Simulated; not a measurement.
LiZnF₃: start and end of a relaxation

A trial structure of LiZnF₃ was built thus: species swapped into a database cell of LiMnF3 (P6_322, No. 182), with Zn on the Li sites and Li on the Mn sites. Lengths were set from tabulated atomic sizes, so they are only a guess.

start.cif

```cif
data_structure
_symmetry_space_group_name_H-M 'P6_322'
_symmetry_Int_Tables_number 182
_cell_length_a 5.2533
_cell_length_b 5.2533
_cell_length_c 4.9086
_cell_angle_alpha 90.000
_cell_angle_beta 90.000
_cell_angle_gamma 120.000
_cell_volume 117.31
loop_
_atom_site_label
_atom_site_type_symbol
_atom_site_symmetry_multiplicity
_atom_site_Wyckoff_symbol
_atom_site_fract_x
_atom_site_fract_y
_atom_site_fract_z
_atom_site_occupancy
Li1 Li 2 d 0.66667 0.33333 0.25000 1
Zn1 Zn 2 b 0.00000 0.00000 0.75000 1
F1 F 6 g 0.00000 0.68890 0.00000 1
```

Level of theory: DFT PBE, scalar-relativistic, plane waves, PAW. Cutoff 420 eV, Gaussian smearing, Γ-centred meshes. Cell and atoms relax first on a coarse mesh, the cell is then made exact in the group found at 0.06 to 0.08 Å, and last on a converged mesh; the steps can't lower the symmetry of their start. No spin polarisation.

end.cif

```cif
data_structure
_symmetry_space_group_name_H-M 'P6_322'
_symmetry_Int_Tables_number 182
_cell_length_a 5.0995
_cell_length_b 5.0995
_cell_length_c 5.1918
_cell_angle_alpha 90.000
_cell_angle_beta 90.000
_cell_angle_gamma 120.000
_cell_volume 116.92
loop_
_atom_site_label
_atom_site_type_symbol
_atom_site_symmetry_multiplicity
_atom_site_Wyckoff_symbol
_atom_site_fract_x
_atom_site_fract_y
_atom_site_fract_z
_atom_site_occupancy
Li1 Li 2 d 0.66667 0.33333 0.25000 1
Zn1 Zn 2 b 0.00000 0.00000 0.75000 1
F1 F 6 g 0.00000 0.68614 0.00000 1
```

The symmetry stays P6_322 (No. 182). The volume per atom stays near 11.7 Å³. The shortest distance goes from 2.04 Å (Zn–F) to 2.06 Å (Zn–F).

For LiZnF₃, the volume per atom is 11.69 Å³ and the density is 3.67 g/cm³. The energy over the elements is −2.439 eV/atom and the gap on the 6×6×6 mesh of the 10-atom cell is 4.76 eV.

Energies over the elements count from the elements' standard structures at the same level (F₂ as a molecule), with no fitted energy shifts.

The last run used Gaussian smearing of 0.02 eV. Kohn–Sham gaps at this level usually fall short of measured ones. With its atoms moved at random it went lower on a coarse mesh, which no converged run confirmed. Another cell of the same search, in R-3, lies 103 meV/atom lower, so this cell isn't the stable form at this level.

Run times: 3 of the runs behind this (PBE cell relaxation; inputs of 10 atoms) took 11 to 47 s of wall time each, on 1 to 4 threads of Arm Neoverse V2. Launch command of the longest: `dft run input.yaml --threads 1 --pin off --max-ram 2560MiB --backend cpu --events-out ev --progress --plain --runs-dir out`. The hosts were shared, so the times are rough. The program was a development build.
